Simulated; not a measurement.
## Tl$_{3}$SbS$_{3}$: input and output

The input, for the program (plane waves, PAW):

```yaml
crystal:
  lattice:
    - [6.114845, 0.0, 0.0]
    - [-1.672137, 5.881771, 0.0]
    - [-1.672137, -2.213772, 5.449265]
  atoms:
    - { symbol: Tl, position: [0.9957, 0.9957, 0.6088] }
    - { symbol: Tl, position: [0.6088, 0.9957, 0.9957] }
    - { symbol: Tl, position: [0.9957, 0.6088, 0.9957] }
    - { symbol: Sb, position: [0.4458, 0.4458, 0.4458] }
    - { symbol: S, position: [0.431, 0.431, 0.067] }
    - { symbol: S, position: [0.067, 0.431, 0.431] }
    - { symbol: S, position: [0.431, 0.067, 0.431] }
  symmetry: { tolerance: 0.0003 }
kpoints:
  mp_grid: { grid: [5, 5, 5], shift: [0, 0, 0] }
magnetization:
  spin_polarized: false
scf:
  occupations: { method: fermi_dirac, width: 0.0116 }
  lower_state_search: "off"
  max_iter: 200
hamiltonian:
  pseudopotentials: { kind: paw }
  xc: pbe
basis:
  ecutwfc: 420
  fft_grid_basis: typed
output:
  forces: true
  stress: true
  eigenvalues: true
  bader: true
  populations: true
  elf: true
  write_potential: true
  volumetric_format: npy
  dos:
    e_range: [-12, 8]
    de: 0.05
    projected: { site_lists: { S: [S], Sb: [Sb], Tl: [Tl] } }
checkpoint:
  read: saved_state
```

The run starts from an earlier solution of this cell. 

Excerpt of what it printed:

```
Free energy (F): -43524.7713 eV
Harris-Foulkes:  -43524.7713 eV  (|F-HF|=2.68e-8)
Internal energy: -43524.7713 eV  (E = F + TS)
E sigma→0 (E₀):  -43524.7713 eV
Fermi energy:    7.5132 eV
--- Forces (eV/Å), atoms counted from 1 ---
  atom   1  Tl     0.0671     0.0888     0.0141
  atom   2  Tl    -0.0380     0.0589     0.0876
  atom   3  Tl     0.0671    -0.0204     0.0876
  atom   4  Sb     1.3843     1.8327     2.7227
  atom   5  S      0.6011     0.7957    -2.5025
  atom   6  S     -2.6826    -0.1378    -0.2047
  atom   7  S      0.6011    -2.6180    -0.2047
--- Stress (GPa, compression-positive) ---
        6.2636      -0.6269      -0.9313
       -0.6269       5.9072      -1.2330
       -0.9313      -1.2330       4.9054
  P = ⅓ Tr σ = 5.6921 GPa (56.921 kbar)
--- Löwdin populations: 7 sites ---
  site symbol       q [e]
     0     Tl     12.8416
     1     Tl     12.8416
     2     Tl     12.8416
     3     Sb     14.1433
     4      S      6.3641
     5      S      6.3641
     6      S      6.3641
  spilling = 0.0033 (of n_electrons = 72.0000)
--- Bader charges: 7 sites ---
  site symbol  charge [e]  shift [e]
     0     Tl      0.5300     0.0000
     1     Tl      0.5300     0.0000
     2     Tl      0.5300     0.0000
     3     Sb      1.1469     0.0027
     4      S     -0.9123     0.0009
     5      S     -0.9123     0.0009
     6      S     -0.9123     0.0009
```

Total energies depend on the potentials used, so only differences within one code and one set of settings carry meaning.

Origin: a known structure type with other elements, at an estimated volume, so it need not be a known compound. Caveats: atoms or cell far from equilibrium.

Run time: the run behind this (7 atoms in its input) took 1.9 min on one thread (processor not recorded). The program was a development build.
